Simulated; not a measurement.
## Te chain started as a dimerised line: period, moment and channels by functional

Wanted: the relaxed geometry and the open channels of the Te chain started as a dimerised line, by several methods.

Calculated with an electronic-structure code; DFT PBE, plane waves, PAW; relaxation of a chain's period, in the first sound run; inputs show where later runs differ.

## (1) Set-up

The cell holds 2 atoms: 2 Te. Its edges and angles: a = 7.500 Å, b = 7.500 Å, c = 5.244 Å, α = 90.0°, β = 90.0°, γ = 90.0°. Vacuum lies along a and b. The structure's axis is c.

## (2) The relaxed wire, level PBE, cutoff 420 eV

Band widths follow the bond lengths, so the chain is relaxed first. The atoms and the third cell vector are free; the box across stays fixed as vacuum. Moments are seeded so that a magnetic state can form if it lies lower. A Fermi-Dirac smearing is set since the result may be a metal. The pressure printed is a third of the stress's trace over the whole box, vacuum included; only the stress along the axis is relaxed.

Input file input.yaml:

```yaml
crystal:
  lattice:
    - [7.5, 0.0, 0.0]
    - [0.0, 7.5, 0.0]
    - [0.0, 0.0, 5.244]
  atoms:
    - { symbol: Te, position: [0.5, 0.5, 0.0], spin: 0.3 }
    - { symbol: Te, position: [0.5, 0.5, 0.45], spin: 0.3 }
magnetization:
  spin_polarized: true
kpoints:
  mp_grid: { grid: [1, 1, 16] }
scf:
  occupations: { method: fermi_dirac, width: 0.05 }
hamiltonian:
  xc: pbe
relax:
  cell: { fix: [a, b, alpha, beta, gamma] }
  max_steps: 60
```

Run with:

```bash
> dft run input.yaml --threads 4 --pin off --max-ram 8192MiB --backend cpu --events-out ev --progress --plain --runs-dir out
```

Numbers of over 12 decimals in the logs are rounded to 6 here.

What it wrote:

```text
Engine: dft, x86_64-unknown-linux-gnu
Pseudopotentials: kind: paw
Pseudopotential: Te, paw, valence charge 16, recommended cutoff 420 eV (normal), Te.paw
Functional definition: PBE
  parameter kappa = 0.804
  parameter beta = 0.066725
  exchange = pbe_x(kappa = kappa, mu = beta*pi^2/3)
  correlation = pbe_c(beta = beta)
Crystal: 2 atoms, lattice volume = 294.975 Å³
Basis set: ecut = 420 eV, 5785 PW (Γ), exchange–correlation on 108×108×72 points (8 copies of the dense FFT grid, shifted against one another)
Bands: 21, of which v1, the nominal top of the filled ones, is band 16 counted from 1 (15 counted from 0)
Symmetry: 16 space group operations
Space group: P4/mmm (ITA 123), of the structure as read, at distance tolerance 6.7e-5 Å
Magnetic group: BNS 123.339 (UNI 999), of the structure as read, at distance tolerance 6.7e-5 Å
k-points: 9 of 16
Non-local potential: Te, projectors of the file, l = 0: 2, l = 1: 2, l = 2: 2, l = 3: 2
PAW form: soft (Blöchl's): semilocal exchange-correlation on the pseudo side does not see the compensation charge
PAW one-centre angular grid: Te, 590 points (default); XC on 64 Gauss nodes
Initial density: superposition of atomic densities (neutral atoms: chi_scale 0, normalization atom)
Starting moments: Σ|m| = 0.6 μB on 2 of 2 sites
Initial wavefunctions: pseudopotential atomic-orbital guess
Functional: x = pbe(κ = 0.804, μ = 0.219515), c = pbe(β = 0.066725)
iter 1 solved again at ethr=3.74e-4 eV; its pass at ethr=3.10e-3 eV (dr2=1.20e-1 eV) is discarded
SCF iter   1: F=—  HF=-13957.920699 eV  |F-HF|=—  |Δ(HF+E_count)|=         —  Δρ=7.25e-3 (↑7.25e-3 ↓7.23e-3)  dr2=1.28e-1  dr2_m=1.15e-1  M=0.109 μB ∫|m|=0.109 μB  β_m=0.30  ethr=3.74e-4  ⟨swp⟩=1.0  Hψ=2579  notcnv=0
preconditioner: auto → LDOS  [metal: Δε(μ)=0.092 eV  Ē_g=7.782 eV  σ=0.050 eV  W_gap=0.43  n_scr=38 (ndim 8)  ℏωp=6.8 eV  f_vac=0.657  D(μ)=2.07/eV (n_scr^D=4)]
spin=Collinear: LDOS preconditioning applied to the charge; magnetization (m = ρ↑ − ρ↓) channel mixes plain (no charge-response kernel on spin).
SCF iter   2: F=—  HF=-13957.906841 eV  |F-HF|=—  |Δ(HF+E_count)|=   1.39e-2  Δρ=5.10e-3 (↑5.10e-3 ↓5.04e-3)  dr2=5.59e-2  dr2_m=5.75e-2  M=0.094 μB ∫|m|=0.094 μB  β_m=0.30  ethr=3.74e-4  ⟨swp⟩=2.3  Hψ=466  notcnv=0
SCF iter   3: F=—  HF=-13957.898924 eV  |F-HF|=—  |Δ(HF+E_count)|=   7.92e-3  Δρ=3.35e-3 (↑3.35e-3 ↓3.26e-3)  dr2=4.03e-3  dr2_m=2.88e-2  M=0.081 μB ∫|m|=0.081 μB  β_m=0.30  ethr=1.75e-4  ⟨swp⟩=3.1  Hψ=618  notcnv=0
SCF iter   4: F=—  HF=-13957.901223 eV  |F-HF|=—  |Δ(HF+E_count)|=   2.30e-3  Δρ=2.35e-3 (↑2.30e-3 ↓2.35e-3)  dr2=1.16e-3  dr2_m=1.44e-2  M=0.070 μB ∫|m|=0.071 μB  β_m=0.30  ethr=1.26e-5  ⟨swp⟩=2.0  Hψ=757  notcnv=0
SCF iter   5: F=—  HF=-13957.902541 eV  |F-HF|=—  |Δ(HF+E_count)|=   1.32e-3  Δρ=1.67e-3 (↑1.63e-3 ↓1.67e-3)  dr2=3.49e-4  dr2_m=7.26e-3  M=0.061 μB ∫|m|=0.061 μB  β_m=0.30  ethr=3.62e-6  ⟨swp⟩=3.0  Hψ=734  notcnv=0
SCF iter   6: F=—  HF=-13957.903290 eV  |F-HF|=—  |Δ(HF+E_count)|=   7.49e-4  Δρ=1.18e-3 (↑1.15e-3 ↓1.18e-3)  dr2=2.17e-5  dr2_m=3.67e-3  M=0.053 μB ∫|m|=0.054 μB  β_m=0.30  ethr=1.09e-6  ⟨swp⟩=2.0  Hψ=540  notcnv=0
SCF iter   7: F=—  HF=-13957.903643 eV  |F-HF|=—  |Δ(HF+E_count)|=   3.53e-4  Δρ=8.31e-4 (↑8.31e-4 ↓8.30e-4)  dr2=1.89e-6  dr2_m=1.86e-3  M=0.047 μB ∫|m|=0.047 μB  β_m=0.30  ethr=6.78e-8  ⟨swp⟩=2.3  Hψ=624  notcnv=0
Mixer restart at iter 7: flushing history
spin-set hold released at iteration 7 (site moments contracting): the magnetisation degrees of freedom join the quasi-Newton model from the next iteration; the mixer history was flushed
SCF iter   8: F=—  HF=-13957.903860 eV  |F-HF|=—  |Δ(HF+E_count)|=   2.17e-4  Δρ=5.95e-4 (↑5.95e-4 ↓5.94e-4)  dr2=7.31e-7  dr2_m=9.56e-4  M=0.041 μB ∫|m|=0.041 μB  β_m=0.65  ethr=5.92e-9  ⟨swp⟩=2.5  Hψ=612  notcnv=0
SCF iter   9: F=—  HF=-13957.904188 eV  |F-HF|=—  |Δ(HF+E_count)|=   3.28e-4  Δρ=6.48e-5 (↑6.39e-5 ↓6.48e-5)  dr2=1.82e-7  dr2_m=1.12e-5  M=0.020 μB ∫|m|=0.020 μB  β_m=0.82  ethr=2.29e-9  ⟨swp⟩=3.0  Hψ=782  notcnv=0
SCF iter  10: F=—  HF=-13957.904247 eV  |F-HF|=—  |Δ(HF+E_count)|=   5.95e-5  Δρ=3.95e-5 (↑3.88e-5 ↓3.95e-5)  dr2=3.69e-7  dr2_m=4.08e-6  M=0.012 μB ∫|m|=0.013 μB  β_m=0.91  ethr=5.69e-10  ⟨swp⟩=3.5  Hψ=797  notcnv=0
SCF iter  11: F=—  HF=-13957.904269 eV  |F-HF|=—  |Δ(HF+E_count)|=   2.15e-5  Δρ=1.62e-5 (↑1.62e-5 ↓1.53e-5)  dr2=3.28e-6  dr2_m=1.85e-7  M=0.003 μB ∫|m|=0.003 μB  β_m=0.70  ethr=5.69e-10  ⟨swp⟩=4.5  Hψ=1055  notcnv=0
SCF iter  12: F=—  HF=-13957.904269 eV  |F-HF|=—  |Δ(HF+E_count)|=   8.88e-8  Δρ=2.24e-6 (↑2.24e-6 ↓2.12e-6)  dr2=1.28e-9  dr2_m=1.26e-8  M=0.001 μB ∫|m|=0.001 μB  β_m=0.85  ethr=3.13e-10  ⟨swp⟩=2.9  Hψ=1572  notcnv=0
SCF iter  13: F=—  HF=-13957.904269 eV  |F-HF|=—  |Δ(HF+E_count)|=   7.51e-8  Δρ=2.22e-7 (↑2.22e-7 ↓2.09e-7)  dr2=9.01e-11  dr2_m=1.08e-10  M=0.000 μB ∫|m|=0.000 μB  β_m=0.93  ethr=4.00e-12  ⟨swp⟩=4.6  Hψ=1156  notcnv=0
SCF iter  14: F=-13957.904269 eV  HF=-13957.904269 eV  |F-HF|=7.28e-12  |Δ(HF+E_count)|=  4.95e-10  Δρ=3.76e-8 (↑3.22e-8 ↓3.76e-8)  dr2=1.22e-11  dr2_m=2.15e-12  M=0.000 μB ∫|m|=0.000 μB  ethr=1.00e-12  ⟨swp⟩=3.0  Hψ=840  notcnv=0
WARN: the starting moments were not kept: the SCF closed with an absolute magnetisation of 4.0e-6 μB, where they sum to 0.6 μB in size (2 sites). That is at most 0.1 of that sum. Measured as dr2_m measures the in/out step, that magnetisation stands 8.5e-13 eV from none, at or under the dr2_threshold of 1.0e-7 eV: it is no larger than a step whose dr2_m would equal this threshold. The system may hold no moment; this S [...]
SCF 1 converged in 14 iterations: F = -13957.904269 eV  dr2 = 1.22e-11
  greatest PAW one-centre occupation: 0.998 electrons in one spin orbital (limit 2), on the Te atom at site 1 (counted from 0), in its partial waves of l = 2
relax step   1: F+E_penalty+E_count = -13957.90426869 eV  Δ(F+E_penalty+E_count) = +0.000e0 eV  max|allowed force component| = 4.781e0 eV/Å  Δτ_max = 0.0000 Å  P = +3.108 GPa  Ω = 294.975 Å³  fix = [a, b, alpha, beta, gamma]  reactions: a +0.157, b +0.157 GPa  (14 SCF iters, dr2 threshold 1.00e-7 eV, accepted)
Crystal: 2 atoms, lattice volume = 309.339 Å³
Basis set: ecut = 420 eV, 6107 PW (Γ), exchange–correlation on 108×108×72 points (8 copies of the dense FFT grid, shifted against one another)
Initial density: handed on by an earlier stage of this run
Starting moments: Σ|m| = 0.6 μB on 2 of 2 sites; this step starts from the density that it was given
Initial wavefunctions: those handed on with the density
[...]
relax step   7: F+E_penalty+E_count = -13958.62975134 eV  Δ(F+E_penalty+E_count) = -1.037e-2 eV  max|allowed force component| = 6.974e-2 eV/Å  Δτ_max = 0.0277 Å  P = +0.071 GPa  Ω = 314.735 Å³  energy of the carried Pulay correction = -7.208e-4 eV  fix = [a, b, alpha, beta, gamma]  reactions: a +0.162, b +0.162 GPa  (7 SCF iters, dr2 threshold 2.00e-7 eV, accepted)
[...]
relax step   8: F+E_penalty+E_count = -13958.63006442 eV  Δ(F+E_penalty+E_count) = -3.131e-4 eV  max|allowed force component| = 3.255e-2 eV/Å  Δτ_max = 0.0024 Å  P = +0.092 GPa  Ω = 314.632 Å³  energy of the carried Pulay correction = -7.171e-4 eV  fix = [a, b, alpha, beta, gamma]  reactions: a +0.162, b +0.162 GPa  (5 SCF iters, dr2 threshold 2.00e-7 eV, accepted)
[...]
relax step   9: F+E_penalty+E_count = -13958.63014767 eV  Δ(F+E_penalty+E_count) = -8.325e-5 eV  max|allowed force component| = 1.509e-3 eV/Å  Δτ_max = 0.0022 Å  P = +0.109 GPa  Ω = 314.576 Å³  energy of the carried Pulay correction = -7.151e-4 eV  fix = [a, b, alpha, beta, gamma]  reactions: a +0.162, b +0.162 GPa  (5 SCF iters, dr2 threshold 6.62e-8 eV, accepted)
Basis set: ecut = 420 eV, 6195 PW (Γ), exchange–correlation on 108×108×80 points (8 copies of the dense FFT grid, shifted against one another)
Initial wavefunctions: pseudopotential atomic-orbital guess (no wavefunctions were taken with the density)
iter 1 solved again at ethr=5.93e-7 eV; its pass at ethr=3.10e-3 eV (dr2=1.90e-4 eV) is discarded
SCF iter   1: F=—  HF=-13958.627484 eV  |F-HF|=—  |Δ(HF+E_count)|=         —  Δρ=7.51e-5 (↑7.51e-5 ↓7.51e-5)  dr2=1.89e-6  dr2_m=2.69e-11  M=-0.000 μB ∫|m|=0.000 μB  β_m=0.30  ethr=5.93e-7  ⟨swp⟩=3.0  Hψ=2926  notcnv=0
preconditioner: auto → LDOS  [metal: Δε(μ)=0.280 eV  Ē_g=8.709 eV  σ=0.050 eV  W_gap=0.50  n_scr=30 (ndim 8)  ℏωp=7.3 eV  f_vac=0.664  D(μ)=2.59/eV (n_scr^D=10)]
spin=Collinear: LDOS preconditioning applied to the charge; magnetization (m = ρ↑ − ρ↓) channel mixes plain (no charge-response kernel on spin).
SCF iter   2: F=—  HF=-13958.629034 eV  |F-HF|=—  |Δ(HF+E_count)|=   1.55e-3  Δρ=5.25e-5 (↑5.25e-5 ↓5.25e-5)  dr2=9.25e-7  dr2_m=1.45e-11  M=-0.000 μB ∫|m|=0.000 μB  β_m=0.59  ethr=5.91e-9  ⟨swp⟩=2.6  Hψ=714  notcnv=0
SCF iter   3: F=—  HF=-13958.630649 eV  |F-HF|=—  |Δ(HF+E_count)|=   1.61e-3  Δρ=4.57e-6 (↑4.57e-6 ↓4.57e-6)  dr2=3.05e-8  dr2_m=5.15e-13  M=-0.000 μB ∫|m|=0.000 μB  β_m=0.59  ethr=2.89e-9  ⟨swp⟩=3.7  Hψ=796  notcnv=0
SCF iter   4: F=—  HF=-13958.630659 eV  |F-HF|=—  |Δ(HF+E_count)|=   1.09e-5  Δρ=1.45e-6 (↑1.45e-6 ↓1.45e-6)  dr2=9.30e-9  dr2_m=2.51e-13  M=-0.000 μB ∫|m|=0.000 μB  β_m=0.79  ethr=9.52e-11  ⟨swp⟩=2.0  Hψ=496  notcnv=0
SCF iter   5: F=—  HF=-13958.630659 eV  |F-HF|=—  |Δ(HF+E_count)|=   4.03e-7  Δρ=1.53e-7 (↑1.49e-7 ↓1.53e-7)  dr2=5.85e-10  dr2_m=6.20e-14  M=-0.000 μB ∫|m|=0.000 μB  β_m=0.66  ethr=2.91e-11  ⟨swp⟩=2.0  Hψ=496  notcnv=0
SCF iter   6: F=—  HF=-13958.630821 eV  |F-HF|=—  |Δ(HF+E_count)|=   1.62e-4  Δρ=2.23e-7 (↑2.18e-7 ↓2.23e-7)  dr2=1.99e-9  dr2_m=4.46e-14  M=-0.000 μB ∫|m|=0.000 μB  β_m=0.66  ethr=1.83e-12  ⟨swp⟩=3.2  Hψ=802  notcnv=0
SCF iter   7: F=—  HF=-13958.630821 eV  |F-HF|=—  |Δ(HF+E_count)|=  6.18e-11  Δρ=2.38e-7 (↑2.32e-7 ↓2.38e-7)  dr2=2.39e-9  dr2_m=5.15e-14  M=-0.000 μB ∫|m|=0.000 μB  β_m=0.83  ethr=1.83e-12  ⟨swp⟩=1.0  Hψ=378  notcnv=0
SCF iter   8: F=—  HF=-13958.630821 eV  |F-HF|=—  |Δ(HF+E_count)|=  4.77e-10  Δρ=1.83e-7 (↑1.81e-7 ↓1.83e-7)  dr2=1.17e-9  dr2_m=2.65e-14  M=-0.000 μB ∫|m|=0.000 μB  β_m=0.73  ethr=1.83e-12  ⟨swp⟩=2.0  Hψ=438  notcnv=0
SCF iter   9: F=—  HF=-13958.630821 eV  |F-HF|=—  |Δ(HF+E_count)|=  3.75e-10  Δρ=1.36e-7 (↑1.36e-7 ↓1.36e-7)  dr2=5.04e-10  dr2_m=1.49e-14  M=-0.000 μB ∫|m|=0.000 μB  β_m=0.67  ethr=1.83e-12  ⟨swp⟩=2.0  Hψ=444  notcnv=0
SCF iter  10: F=—  HF=-13958.630821 eV  |F-HF|=—  |Δ(HF+E_count)|=  5.89e-10  Δρ=5.44e-8 (↑5.38e-8 ↓5.44e-8)  dr2=1.00e-10  dr2_m=5.12e-15  M=0.000 μB ∫|m|=0.000 μB  β_m=0.84  ethr=1.57e-12  ⟨swp⟩=3.0  Hψ=760  notcnv=0
SCF iter  11: F=-13958.630821 eV  HF=-13958.630821 eV  |F-HF|=1.27e-11  |Δ(HF+E_count)|=  4.86e-10  Δρ=1.55e-8 (↑1.55e-8 ↓1.54e-8)  dr2=8.55e-12  dr2_m=2.08e-16  M=-0.000 μB ∫|m|=0.000 μB  ethr=1.00e-12  ⟨swp⟩=5.0  Hψ=1636  notcnv=0
the starting moments were not kept: the SCF closed with an absolute magnetisation of 5.6e-8 μB, where they sum to 0.6 μB in size (2 sites). That is at most 0.1 of that sum. Measured as dr2_m measures the in/out step, that magnetisation stands 2.1e-16 eV from none, at or under the dr2_threshold of 2.0e-11 eV: it is no larger than a step whose dr2_m would equal this threshold.
SCF 10 converged in 11 iterations: F = -13958.630821 eV  dr2 = 8.55e-12
relax step  10: F+E_penalty+E_count = -13958.63082086 eV  Δ(F+E_penalty+E_count) = -6.732e-4 eV  max|allowed force component| = 2.146e-3 eV/Å  Δτ_max = 0.0000 Å  P = +0.107 GPa  Ω = 314.576 Å³  fix = [a, b, alpha, beta, gamma]  reactions: a +0.160, b +0.160 GPa  stress off target by 2.56e-4 GPa on what of the cell is left free  SCF on the basis re-selected at this cell (its energy is not comparable with the rows above)  (11 SCF iters)
basis re-selected at this cell: Δ(F+E_penalty+E_count) = -6.732e-4 eV, ΔP = -0.001 GPa vs the last step (what re-selecting the basis moved, of the pressure what is left beyond the Pulay correction that the steps carried, after the strain that the cell walked since its last selection, with what the two solves' SCF thresholds leave and, on support functions, any second-order correction that the steps lacked; it is no measure of the basis error at this ecutwfc). The dense FFT grid was sized anew with the basis: this SCF ran on 54×54×40 points, the steps before it on 54×54×36, so part of this shift can come from that change (see relax.cell in the input reference). [rest of the remark cut]
SCF converged after 11 iterations
Magnetization: -0.0000 μB (16.0000 up, 16.0000 down)
Absolute magnetization: 0.0000 μB (∫|ρ↑−ρ↓|, with the PAW one-centre terms)
Spin contamination: 0.0000 ħ² per cell (⟨S²⟩ above its minimum at these occupations)
Per-site moments (μB) at R_I (Å): [(-1.2010971576914762e-8, 1.097525), (-1.201097161637896e-8, 1.097525)]
Free energy (F): -13958.630821 eV
Harris-Foulkes:  -13958.630821 eV  (|F-HF|=1.27e-11)
Internal energy: -13958.612040 eV  (E = F + TS)
E sigma→0 (E₀):  -13958.621431 eV
Entropy (-TS):   -0.018780 eV (-9.390 meV/atom)
Fermi energy:    -2.262741 eV
--- Per-component energies (eV) ---
  E_band       = -862.554743
  E_kinetic    = 358.646626
  E_local      = -6309.730298  (includes V_loc(G=0)·N_el)
  E_nonlocal   = -620.537021
  E_hartree    = 3336.642672
  E_xc         = -246.056631
  E_vxc        = -204.622129  (∫ρ·V_xc dr)
  E_paw        = -9324.445192  (= ΣΔE_a)
  E_vpaw       = -759.596632  (= ΣTr[D̂ρ^β])
  E_aug_tail   = -0.000379  (compensation charges beyond the density's cutoff)
  E_ewald      = -1153.131818
  E_smearing   = -0.018780  (= −TS)
  E_closure    = -0.000000  (closes the sum)
  Σ components = -13958.630821   (vs F -13958.630821, Δ=0.00e0)
--- Forces (eV/Å), atoms counted from 1 ---
  atom   1  Te     0.00000000     0.00000000     0.00214620
  atom   2  Te     0.00000000     0.00000000    -0.00214620
  max |Σ_I F_I| component: 2.52e-29 eV/Å
--- Stress (GPa, compression-positive) ---
        0.160493       0.000000       0.000000
        0.000000       0.160493       0.000000
        0.000000       0.000000       0.000256
  P = ⅓ Tr σ = 0.1071 GPa (1.071 kbar)
--- Relaxed structure (9 steps of the walk, 9 accepted, 1 SCFs on fresh bases) ---
  F+E_penalty+E_count = -13958.63082086 eV   max|allowed force component| = 2.146e-3 eV/Å   (the final SCF, on the basis selected at the relaxed cell)
  cell:  # Å, volume = 314.5756 Å³
    - [7.5, 0.0, 0.0]
    - [0.0, 7.5, 0.0]
    - [0.0, 0.0, 5.592456]
  atoms:
    - { symbol: Te, position: [0.5, 0.5, -0.037120] }
    - { symbol: Te, position: [0.5, 0.5, 0.487120] }
```

It took 41 s on 4 threads of AMD EPYC 7R43, shared host; peak memory 0.66 GiB; 97 s of CPU time.

The steps of the relaxation:

```csv
step,energy less that of the first step (eV),largest force component (eV/Å),pressure (GPa),volume (Å³)
1,0.0000,4.7806,3.11,294.97
2,-0.7084,0.0052,0.19,309.34
3,-0.7090,0.0306,0.16,309.78
4,-0.7101,0.1264,0.11,310.99
5,-0.7109,0.3308,-0.17,317.19
6,-0.7151,0.2943,0.04,313.48
7,-0.7255,0.0697,0.07,314.73
8,-0.7258,0.0326,0.09,314.63
9,-0.7259,0.0015,0.11,314.58
10*,-0.7266,0.0021,0.11,314.58
```

Relaxation steps marked * repeat the geometry before them on a plane-wave basis chosen anew for their cell, so energy and pressure can jump there.

The run keeps the 16 symmetry operations that it works with, so distortions that break them were not tested.

```csv
cell as run,before,after,change
c (Å),5.244,5.592,+6.6 %
```

The atoms that moved most (Å, along periodic axes as changes of fractional coordinates times the final cell, across vacuum about the mean position):

```csv
atom,dx,dy,dz,length
Te1,0.000,0.000,-0.208,0.208
Te2,0.000,0.000,0.208,0.208
```

The relaxed structure:

```
Te
1.0
     7.50000    0.00000    0.00000
     0.00000    7.50000    0.00000
     0.00000    0.00000    5.59246
Te
2
Direct
  0.50000 0.50000 0.96288
  0.50000 0.50000 0.48712
```

Numbers from this step:

- energy at zero smearing: -13958.6214 eV
- cell length along the wire: 5.592 Å

The cell's length comes to 5.592 Å with no moment.

[end of part 1 of 4]

[Logs are printed without paths, hosts, clocks, repeated set-up lines and the standing remarks that a program may print on its own settings, such as how far it seeks lower states.]

[Hosts, paths, dates, database ids (printed as entryN), source tags and the programs' standing remarks are cut or masked in the printed files.]
